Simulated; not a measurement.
Method: DFT PBE, scalar-relativistic, plane waves, PAW. Cutoff 420 eV, Γ-centred meshes of about 0.25 Å⁻¹ or finer for metals and 0.3 Å⁻¹ for insulators (2π included), Gaussian smearing. No spin polarisation.

Relaxed structures of Sn3Te2O, with energies over the first row. Coordination counts O or Te atoms around Sn (for each partner element, those within 1.25 times its shortest distance or 1.15 times the sum of covalent radii, where it is the nearest in units of that sum or under 1.3; a slash parts the counts of unlike sites).

| # | form | sites | V (Å³/atom) | coordination | ΔE (meV/atom) |
| --- | --- | --- | --- | --- | --- |
| 1 | P4/nmm | Sn 2c, 2c, 2c; Te 2c, 2c; O 2a | 32.3 | Sn 4/5/6 | 0 |
| 2 | Pmm2 | Sn 1b, 1b, 1d; Te 1c, 1a; O 1d | 28.2 | Sn 4/5 | 71 |
| 3 | P-62m | Sn 3f; Te 2d; O 1a | 30.8 | Sn 5 | 74 |
| 4 | P-3m1 | Sn 2d, 1b; Te 2d; O 1a | 26.4 | Sn 3/6 | 137 |

A further structure, relaxed alike:

```cif
data_structure
_symmetry_space_group_name_H-M 'Amm2'
_symmetry_Int_Tables_number 38
_cell_length_a 3.5931
_cell_length_b 11.3740
_cell_length_c 9.2250
_cell_angle_alpha 90.000
_cell_angle_beta 90.000
_cell_angle_gamma 90.000
_cell_volume 377.01
loop_
_atom_site_label
_atom_site_type_symbol
_atom_site_symmetry_multiplicity
_atom_site_Wyckoff_symbol
_atom_site_fract_x
_atom_site_fract_y
_atom_site_fract_z
_atom_site_occupancy
Sn1 Sn 4 d 0.00000 0.14682 0.81479 1
Sn2 Sn 2 b 0.50000 0.00000 0.10752 1
Te1 Te 4 e 0.50000 0.21343 0.53579 1
O1 O 2 b 0.50000 0.00000 0.86830 1
```

Problem. Where does it fall in the ranking, and at what energy?

Solution. It is the highest, 195 meV/atom above row 1, with space group Amm2 (No. 38) and 31.4 Å³/atom. Counting O or Te atoms around Sn, this cell has Sn 3/6 and row 1 has Sn 4/5/6. Sn on a site of symmetry m is surrounded by 2 O at 2.50 Å and 4 Te at 3.15–3.23 Å; Sn on a site of symmetry mm2 has 1 O at 2.21 Å and 2 Te at 3.33 Å; Te has 5 Sn at 3.15–3.33 Å, 2 Te at 3.59 Å, 1 O at 3.61 Å and 1 O at 3.91 Å; O has 1 Sn at 2.21 Å, 4 Sn at 2.50 Å, 2 O at 3.59 Å, 2 Te at 3.61 Å and 2 Te at 3.91 Å.

For metals, differences of a few meV/atom aren't resolved. No dispersion correction is applied, so the spacing and binding between layers, chains or molecules are poorly described (P4/nmm, Pmm2), and this can change margins and order among such cells. Spin–orbit coupling, which can matter for Te, is left out. With atoms moved at random, row 1 (by 39 meV/atom) fell into a lower structure and row 3 came back. Row 2, row 4 and the further cell had no clear such test and can be saddle points.

Wall time of the runs, where recorded: PBE cell relaxation (5 runs, 6 to 12 atoms), 58 s to 7.7 min each on one thread; PBE phonon run, 26 min on 3 threads. They ran on Intel Xeon 6975P-C (Granite Rapids). Launch command of the longest: `dft run input.yaml --threads 3 --pin off --max-ram 7680MiB --backend cpu --events-out ev --progress --plain --runs-dir out`. This isn't a like-for-like benchmark. The hosts were shared, so the times are rough. The program was a development build.
